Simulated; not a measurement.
# Single point on SiP2

System: SiP2 placed on the sites of a small cell holding one bonded unit (a generated, not necessarily known, phase), then sheared and rattled.

Level of theory: development build, DFT, PBE, all-electron full-potential LAPW, scalar-relativistic valence, Dirac core shells, point nucleus. Coarse mesh: 2×2×2 (half-step shift), σ = 0.15 eV (Fermi–Dirac). In metals such a mesh can move stress, forces and moments by their own size. No spin polarisation. Holes or spare electrons on the non-metal atoms can carry spin, which this run forbids. Atoms are numbered as listed.

Extended XYZ with forces in eV/Å (pressure in GPa):

```xyz
3
Lattice="-3.1336 3.1413 3.0763 3.1028 -3.1602 3.0643 3.4055 3.4320 -3.0951" Properties=species:S:1:pos:R:3:forces:R:3 pbc="T T T" pressure=9.90
Si    0.6208    0.2835    4.7778    3.7925   -0.3407   -2.9077
P    -0.1256    1.9788    4.6245   -2.9899    6.3852   -1.0293
P     0.2430   -1.2392    5.7621   -0.8026   -6.0445    3.9370
```

Stress tensor (GPa, compression positive):
```
 1.73 -3.51 -1.49
-3.51 23.85 -9.22
-1.49 -9.22  4.11
```

**SiP2: forces and stress of a distorted cell**

This is model SiP2 in a small cell holding one bonded unit, strained and with atoms displaced.

PBE, LAPW, all electrons, scalar relativity, no spin–orbit coupling, point nucleus. Sampling: 2×2×2 (shift 0.5, 0.5, 0.5 mesh steps) mesh with 0.15 eV Fermi–Dirac smearing (a coarse mesh, not converged over the zone). In metals such a mesh can move stress, forces and moments by their own size. The run is spin-unpolarised. Holes or spare electrons on the non-metal atoms can carry spin, which this run forbids. Atoms are numbered as listed.

```xyz
3
Lattice="-3.3421 3.5676 3.2122 3.3263 -3.6616 3.2903 3.1465 3.4660 -3.3061" Properties=species:S:1:pos:R:3 pbc="T T T"
Si    3.7750    0.9298    2.0459
P     2.3975    2.6191    2.3463
P     2.9176   -0.9483    2.9147
```

```
atom  Fx (eV/Å)  Fy (eV/Å)  Fz (eV/Å)
 Si1     -1.397     -0.249      0.935
  P2      0.745     -0.694     -0.346
  P3      0.652      0.943     -0.589
```

Stress xx yy zz yz xz xy in GPa, positive in compression: -2.80 -6.17 -1.72 0.49 0.61 0.09.

```json
{
 "All-electron E − TS, for this scheme": "-26505.323 eV",
 "Pressure": "-3.57 GPa",
 "Largest force": "1.699 eV/Å"
}
```
